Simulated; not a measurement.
CdBr2 built on the CdCl2 prototype, relaxed with r2SCAN+rVV10, was run in a PAW code under altered settings. All numbers are computed, without spin polarisation but where a row says otherwise.

```
Cd Br
1.0
     1.99076    1.14937    6.28369
    -1.99076    1.14937    6.28369
     0.00000   -2.29873    6.28369
Cd Br
1 2
Direct
  0.00000 0.00000 0.00000
  0.25027 0.25027 0.25027
  0.74973 0.74973 0.74973
```

The base run's other keys:
```yaml
kpoints:
  mp_grid: { grid: [4, 4, 4] }
hamiltonian:
  xc: hse06
scf:
  occupations: { method: fixed }
  n_extra_bands: 4
```

It takes 12 iterations with 1701 plane waves at 420 eV and 13 k points, and leaves a mean stress of +1.20 GPa. The gap over this mesh is 4.066 eV. It ran on 4 threads of Arm Neoverse N1 (shared host).

Outcomes, with energy and stress as changes against the base:
```
                                    setting    outcome  ΔF (meV/atom)  Δ mean stress (GPa)  gap on the mesh (eV)  iterations  wall time
                    hamiltonian.xc: lc_wpbe  converged              –                 -1.7                 9.092          16       35 s
PBE hybrid, exx coeff 0.1, omega 0.2078 1/Å  converged              –                 +0.7                 3.320          12       24 s
   PBE hybrid, exx coeff 0.2, omega 0.1 1/Å  converged              –                 +0.1                 4.076          12       26 s
                  scf.exx.singularity: none  converged            0.0                  0.0                 4.066          12       25 s
    scf.occupations: methfessel_paxton 0.05  converged            0.0                  0.0                 4.066          12       26 s
```
A dash marks a value that wasn't obtained or can't be compared. Stress is positive in compression. The base took 26 s.

- hamiltonian.xc: lc_wpbe. The mean stress moves by -1.7 GPa and the gap on the mesh by +5.026 eV (to 9.092). It's another functional on the same cell, so totals aren't comparable.
- PBE hybrid, exx coeff 0.1, omega 0.2078 1/Å. That is 10 % exact exchange, screened with ω = 0.2078 1/Å, against HSE06's 25 % screened at 0.208 1/Å. The mean stress moves by +0.7 GPa and the gap on the mesh by -0.746 eV (to 3.320). Totals of different functionals aren't comparable.
- PBE hybrid, exx coeff 0.2, omega 0.1 1/Å. That is 20 % exact exchange, screened with ω = 0.1 1/Å, against HSE06's 25 % screened at 0.208 1/Å. The mean stress moves by +0.1 GPa and the gap on the mesh by +0.011 eV (to 4.076). Totals of different functionals aren't comparable. The program warns that on this mesh the truncation of the exchange isn't bounded, so part of the change can be an error of the mesh.

Within 1 meV an atom, 0.1 GPa and 0.005 eV of the base stay: scf.exx.singularity: none; scf.occupations: methfessel_paxton 0.05.

The runs are scalar-relativistic, without spin-orbit coupling.

The stress of a hybrid is loosely converged in these runs.

The meshes of the hybrids are coarse, so their gaps aren't converged to the digits shown.
